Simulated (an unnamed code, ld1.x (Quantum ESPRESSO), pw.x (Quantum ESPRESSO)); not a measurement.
**Equation-of-state test of one TM potential (Mo)**

ld1.x (Quantum ESPRESSO) 7.5 input, shortened:

```
&input
   title='Mo', zed=42., rel=1, dft='PBE', iswitch=3,
   config='[Kr] 4d5 5s1 5p0'
 /
 &inputp
   pseudotype=2, tm=.true., lloc=1,
   nlcc=.true., new_core_ps=.true.
 /
3
5S  1  0   1.00   0.00  2.10  2.10  0.0
4D  3  2   5.00   0.00  1.30  1.30  0.0
5P  2  1   0.00   0.00  4.20  4.20  0.0
 &test
   configts(1)='4d5 5s1 5p0'
 /
```

Atomic tests: cutoffs needed: 50 Ry and 80 Ry (the cutoffs (Ry, on a coarse ladder) from which the occupation-weighted sum of valence levels, in a spherical-Bessel basis at the reference potential, stays within 10 and 1 mRy of its value at 400 Ry); ghost test: no extra level below or beside the all-electron valence levels (s, d, p, f tested) (spherical-Bessel basis up to 400 Ry, 20 bohr box); configuration tests: 2 of 7 tests not solved or not reliable.

Crystal test: bcc Mo in pw.x 7.5, no spin, 15³ k-points, Fermi–Dirac smearing 0.01 Ry, cutoffs 100/400 Ry. The reference is all-electron LAPW (unnamed code) with the same functional, mesh and smearing; V0 and B0 come from Birch–Murnaghan fits to the pressures at five volumes. Errors are pseudo minus all-electron; Δ is the rms difference of the E(V) curves that follow from these fits, minima aligned, over ±6 % about the mean V0. Mesh and smearing are coarse, so the numbers serve the comparison and aren't converged zero-temperature values; the lattice is a test structure that the element need not adopt.

All-electron: a0 = 3.162 Å (V0 = 15.80 Å³/atom), B0 = 259.2 GPa.

Q: How far does the potential miss the all-electron equation of state?

A: mean pressure error (GPa): +31.78. The pressure does not cross zero within the volumes sampled, so no fit is given. The largest radius (4.20 bohr) exceeds half the bond length (2.59 bohr), so the spheres overlap, which is one possible source of error among others. This is a poor potential for the solid. Atomic configuration tests: 2 of 7 tests not solved or not reliable. The logarithmic derivative shows an extra or strongly shifted pseudo pole above the reference energy (s near 1.13 Ry).

```tsv
V (Å³/atom)	P all-electron (GPa)	P pseudo (GPa)
15.012	14.82	53.56
15.407	6.93	41.72
15.802	-0.00	31.35
16.197	-6.08	22.26
16.592	-11.41	14.27
```

Q: At the middle volume, how do free energy and pressure move when the wave cutoff is lowered (ecutrho kept at four times it)?

A:

```csv
cutoff (Ry),shift of F (meV/atom),shift of P (GPa)
45,+220.7,-7.73
60,+39.7,-1.53
80,+3.5,-0.29
```

The run at the middle volume (120 k-points, 7 iterations) took about 23 s on one core of a shared host (Neoverse-V1, 32 threads, 247 GiB, load 14).
